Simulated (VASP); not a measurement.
The system is ZnCdSe2.

```
CELL_PARAMETERS angstrom
4.06514 0.00000 0.00000
-2.03257 3.52052 0.00000
0.00000 0.00000 6.39736
ATOMIC_POSITIONS crystal
Zn 0.00000 0.00000 0.18461
Cd 0.33333 0.66667 0.79974
Se 0.66667 0.33333 0.07028
Se 0.00000 0.00000 0.56628
```

The cell was built by a generator and needn't be a form met in nature.

| Property | Result |
| --- | --- |
| Program | VASP 6.6.1 |
| Task | relaxation of cell and atoms |
| Functional | PBE |
| Potentials or basis | VASP PAW PBE potentials, release 64 (Zn, Cd, Se) |
| Cutoff | 520 eV |
| k mesh | 4 × 4 × 3 |
| Occupations | gaussian, width 0.15 eV |
| Spin | no spin polarisation |

At the start: pressure 3.7 GPa; volume 22.89 Å³/atom.

Problem. Where does the relaxation end?

Solution. Over 12 steps the energy falls by 124.6 meV/atom and the volume is 24.98 Å³/atom (+9.1 %); space group P3m1 (No. 156, to 0.05 Å).

Step by step:
```csv
step,energy change (eV),largest force (eV/Å),pressure (GPa),volume (Å³)
1,0.0000,1.7369,3.68,91.56
2,-0.2689,1.2057,-0.63,98.71
3,-0.3046,1.0242,-1.86,101.90
4,-0.3073,0.9633,-2.77,103.23
5,-0.4514,0.4373,-1.23,100.35
6,-0.4782,0.2724,0.48,98.15
7,-0.4797,0.2498,0.41,98.59
8,-0.4797,0.2474,0.32,98.50
9,-0.4885,0.2138,0.28,99.10
10,-0.4937,0.1909,-0.28,100.29
11,-0.4939,0.1823,-0.12,100.03
12,-0.4982,0.0680,0.39,99.93
```

Final structure:
```
Zn Cd Se
1.0
     4.14956    0.00000    0.00000
    -2.07478    3.59362    0.00000
     0.00000    0.00000    6.70111
Zn Cd Se
1 1 2
Direct
  0.00000 0.00000 0.21527
  0.33333 0.66667 0.74682
  0.66667 0.33333 0.07670
  0.00000 0.00000 0.58211
```

Caveat: the k mesh is coarse (spacing up to 0.45 Å⁻¹), so the values aren't converged.

Time and hardware: the PBE cell relaxation behind this (4 atoms in its input) took 39 s of wall time on one MPI rank of Intel Xeon 6975P-C (Granite Rapids). Launch command: `mpirun -np 1 vasp_std > vasp.out`. The host was shared with other jobs.
